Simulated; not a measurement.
## Which element took the place of Te in LaTe?

```
CELL_PARAMETERS angstrom
0.00000 3.15073 3.15073
3.15073 0.00000 3.15073
3.15073 3.15073 0.00000
ATOMIC_POSITIONS crystal
La 0.00000 0.00000 0.00000
Te 0.50000 0.50000 0.50000
```

All energies were calculated with an electronic-structure code (PBEsol; 420 eV; 9×9×9 Γ-centred mesh; fermi-dirac occupations of width 0.100 eV). Spin: none. Single points at fixed atoms.

Every Te was replaced by another element on the same fractional sites, and the cell was resized from 31.28 to 26.89 Å³ an atom (10×10×10 Γ-centred mesh, fermi-dirac occupations of width 0.100 eV).

The runs give:

```tsv
quantity	LaTe	the new compound
pressure (GPa)	2.9	1.2
formation energy (eV/atom)	-1.594	-2.025
```

Mean Bader charges in e: the swapped site -1.34 → -1.42; La +1.34 → +1.42.

Question: Which of these is the best guess for the element put in?
A. O
B. As
C. Br
D. Se

Answer: D. The compound is LaSe. Its Se site carries -1.42 e; Se has 6 outer electrons, a Pauling electronegativity of 2.55 and a covalent radius of 1.20 Å, against 6, 2.10 and 1.38 Å for Te. O has 6, 3.44 and 0.66 Å; Br has 7, 2.96 and 1.20 Å; As has 5, 2.18 and 1.19 Å. Charge, size and the count of electrons narrow the choice, and this is the element that was used.

Origins: LaTe, a known structure type with other elements put in, at an estimated volume; LaSe, a known structure type with other elements put in, at an estimated volume. An invented cell need not be a known compound.

Caveats: atoms and cells are not relaxed; pressure is positive in compression; a dash marks a value that doesn't apply or isn't given.

Cost: of two timed runs behind this (inputs of 2 atoms), the shorter took 10 s of wall time and the longer 12 s, on one thread (processor not recorded). The program was a development build.
